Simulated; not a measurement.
# SbRh: the change of pressure with volume scale

Results calculated with an electronic-structure code, not measured. Periodic Kohn-Sham DFT of a crystal at fixed atoms, scaled to volume_scale times the given cell; pressure positive in compression, energy less spherical unpolarised free atoms, largest_vzz the field gradient of largest size among the nuclei.

The cell before it is scaled or strained (space group Fm-3m, No. 225):
```
SbRh
1.0
      0.0000     2.7120     2.7120
      2.7120     0.0000     2.7120
      2.7120     2.7120     0.0000
Rh Sb
1 1
Direct
  0.00000 0.00000 0.00000
  0.50000 0.50000 0.50000
```

Settings of every row: method frozen-core PAW; functional PBE; relativity scalar; k mesh 12x12x12; filling fermi-dirac; smearing width 0.08 eV; wave cutoff 420 eV; paw set soft_2.

Atom start moment: 0 on all atoms.

Limits: no spin-orbit coupling on heavy atoms; the cell comes from a prototype or a list of computed structures and needn't be the stable phase.

| row | volume scale | V (Å³/atom) | pressure (GPa) |
| --- | --- | --- | --- |
| 1 | 0.96 | 19.149 | 5.606 |
| 2 | 0.98 | 19.548 | ? |
| 3 | 1 | 19.946 | -0.011 |
| 4 | 1.02 | 20.346 | -2.35 |
| 5 | 1.04 | 20.744 | -4.423 |

Question: what pressure should row 2 give?

Worked fit of pressure. Take u = (V_r/V)^(2/3) − 1 with V_r = 20.146 Å³ an atom, which is twice the finite (Eulerian) strain; such expansions in the strain, on which the Birch-Murnaghan equation of state is built, carry the rest volume and the bulk modulus. The shown rows have u = 0.03442, 0.00667, -0.00656, -0.01931. Least squares give pressure = −1.2174 + 177.507 × u + 601.79 × u² GPa; a straight line predicts inner rows, each left out in turn, worse (root mean square 0.27 against 0.012 GPa). The rows lie off it by 0.001, -0.004, 0.006, -0.002 (root mean square 0.0038 GPa). The pressure vanishes at u = 0.0067, or V = 19.95 Å³ an atom, and there the bulk modulus at fixed shape and fractions is B = −V dP/dV = (2/3)(1 + u) dP/du = 125 GPa. The withheld row has u = 0.02029, so the fit gives −1.2174 + 177.507 × (0.02029) + 601.79 × (0.02029)² = 2.632 GPa.

The calculation gave 2.629 GPa. The fit lies 0.003 GPa (0.03 % of the column's range) above it; its largest miss of a shown row is 0.006 GPa.

Timing: 5 timed runs behind this (inputs of 2 atoms) needed 1.7 to 8.7 s of wall time each (median 1.8 s), on one thread (processor not recorded). The program was a development build.
